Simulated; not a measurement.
# ErS (CsCl-type structure)

The computed numbers are results of PBE, scalar-relativistic (collinear spin) in a plane-wave PAW code at 420 eV, Γ-centred 10×10×10 mesh, 0.05 eV Gaussian smearing. The datasets are the program's generated set soft_2.

```
Er S
1.0
     3.44457    0.00000    0.00000
     0.00000    3.44457    0.00000
     0.00000    0.00000    3.44457
Er S
1 1
Direct
  0.00000 0.00000 0.00000
  0.50000 0.50000 0.50000
```

The start was a prototype's sites filled with these elements. The Crystallography Open Database lists the compound in space group Fm-3m (rock salt), so this is a trial structure.

Magnetic state: ferromagnetic, site spin moments Er 2.33 μB.

Cell and atoms are those of this level's equilibrium.

The electronic state has lower symmetry than the lattice and leaves a non-hydrostatic stress of up to 0.3 GPa in this cell.

Path: Γ–X–M–Γ–R–X | R–M, with Γ = (0.000, 0.000, 0.000), X = (0.000, 0.500, 0.000), M = (0.500, 0.500, 0.000), R = (0.500, 0.500, 0.500) in reciprocal vectors of the calculation's cell.

Is it a metal or an insulator, and if it has a gap, where are the band edges on this path?

A metal: bands cross the Fermi level.

Bands as a text map, energy in eV from the Fermi level (dashes), each leg drawn with the same width, + spin up, o spin down, # both:
```
  4.86 |oo#+  ## + o    ++  #oo            #    #    
  4.57 |+++  #  #oo+        #+#oo                    
  4.29 |      o  ##        o  +#+         #          
  4.00 |    # +  o      o  +    #   #       ##   o   
  3.71 |         +#o    +oo        o #       +#  +   
  3.43 |          o+     ++        + +   o     o     
  3.14 |   # o    +#o    o     o   o ##  +    o+o    
  2.86 |     +     o#  oo+     +  #+  #ooo    + +o#  
  2.57 |           ++o ##o#o     o     +++       +o  
  2.29 |  #         #+##++o+     #                +##
  2.00 |    #        ##+  +   #  +o   ##       o   +#
  1.71 |                    #   # +     #      +     
  1.43 | #                             ##            
  1.14 |#  o               o #                       
  0.86 |   +               +   #         #      #    
  0.57 |  o    o###      #o               #o         
  0.29 |oooooo#+  oooooooo#ooooooooooooooo +ooooooooo
  0.00 |--+oo#ooooo#oooo#ooo---oooooooooooooooooo#ooo
 -0.29 |  o #       #      ## #                  o   
 -0.57 |o#o#o          #    #oo                   #  
 -0.86 |###oooooooooo#ooooooo#ooooooooooooooooooooooo
 -1.14 |oooooooooooooo#ooooooooooooooooooooooooooo ##
 -1.43 |             ++                            ++
 -1.71 |+++++       +  ++   +++                   +  
 -2.00 |+++++++++++++++++++++++++++++++++++++++++++++
 -2.29 |++++++++++++####++++++++         +++      +##
 -2.57 |o#+++++++++#++++##++#o+++++++++++++++++++++++
 -2.86 |+#####+++#o      +##+++++++   ++++++   +++o  
        Γ      X      M      Γ      R      XR       M
```

Without a U the open 4f shell is pinned at the Fermi level, an artefact: in the real crystal it splits into occupied and empty levels away from it, and its large orbital moment is missing here. Scalar-relativistic only: spin–orbit splittings of the heavy atoms' levels are missing. The run wasn't fully tested for a lower electronic state. The order of the orbitals lowers the symmetry, along an axis that is one of several equivalent ones. Site moments are of spin, integrated over atomic spheres. The run holds 0.7 f electrons more on Er than the trivalent ion has, so it is between trivalent and divalent here. In such compounds it is trivalent as a rule, so this state is likely an artefact, and the extra f charge swells the ion. Only parallel moments were tried, so the real magnetic order may be another.

The state of the open shells isn't shown to be the lowest, and forces and pressures are less sure for it.

Time and hardware: the run behind this (2 atoms in its input, 2 SCF iterations) needed 18 s of wall time on 2 threads of Arm Neoverse V2, with a peak memory of 0.67 GiB. Launch command: `dft run input.yaml --threads 2 --pin off --max-ram 2662MiB --backend cpu --events-out ev --progress --plain --runs-dir out`. The host was shared with other jobs. The program was a development build.
